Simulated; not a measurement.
## W started on a Na site in rocksalt NaF, 64 atoms, charge +2

All numbers come from an electronic-structure code (PAW, plane waves, no spin–orbit coupling) at the single k point (¼, ¼, ¼) without its symmetry partners. The atoms were relaxed with PBEsol in a fixed cell; other functionals are single points on those atoms unless said otherwise. The valence top and gap of the host come from its small cell on a dense mesh, with the band extrema sought between the mesh points, lined up by the mean potential, PBEsol gap 6.20 eV, HSE06 gap 8.50 eV. The charge correction uses an assumed dielectric constant of 5.1.

Cell: a = 9.260 Å, b = 9.260 Å, c = 9.260 Å, α = 90.00°, β = 90.00°, γ = 90.00°.

Nearest atoms after relaxation, from the placed atom (for vacancies from the middle of the vacant sites): F at 2.07 Å, F at 2.07 Å, F at 2.07 Å, F at 2.07 Å, F at 2.07 Å, F at 2.07 Å, Na at 3.38 Å, Na at 3.38 Å.

Chemical potentials μ are those of reference phases of the elements at zero temperature by the same functional (the usual solids, diamond for C, grey Sn, and the molecules H2, N2, O2, F2, Cl2, Br2 and S8).

| functional | E(defect) − E(host) − Σ nμ + q·E_VBM (eV) | monopole (eV) | alignment (eV) | formation energy at E_F = VBM (eV) | moment (μB) | wall time, shared host |
| --- | --- | --- | --- | --- | --- | --- |
| PBEsol | -3.05 | 1.73 | 0.43 | -0.89 | 3.0 | 5.3 s on NVIDIA GB200 (relaxation) |

(1) Estimate the formation energy and moment that HSE06 gives on these atoms.

(2) How does the monopole term follow by hand for this cubic cell?

HSE06 one-electron levels near the gap (the ten most localised at most), from the host's valence top, not corrected for the charge's images:

| level (eV) | spin | filling | atoms sharing it | element of the atom with most weight |
| --- | --- | --- | --- | --- |
| 4.35 | up | 1.00 | 2.0 | W |
| 4.35 | up | 1.00 | 2.0 | W |
| 4.35 | up | 1.00 | 2.0 | W |
| 8.67 | down | 0.00 | 2.0 | W |
| 8.67 | down | 0.00 | 2.0 | W |
| 8.67 | down | 0.00 | 2.0 | W |

All elements are taken at their own reference at once; growth conditions shift these energies, within the limits that competing phases set.

One k point and a cell of this size can leave errors of several tenths of an eV in such numbers.

Results:

(1) -4.52 eV at E_F = VBM (-6.71 eV before the monopole term 1.73 eV and the alignment 0.46 eV), moment 3.0 μB.

(2) q²·α·e²/(4πε₀)/(2εL) with the Madelung constant α = 2.837 and e²/4πε₀ = 14.40 eV·Å: 4 × 2.837 × 14.40 / (2 × 5.1 × 9.260) = 1.73 eV.
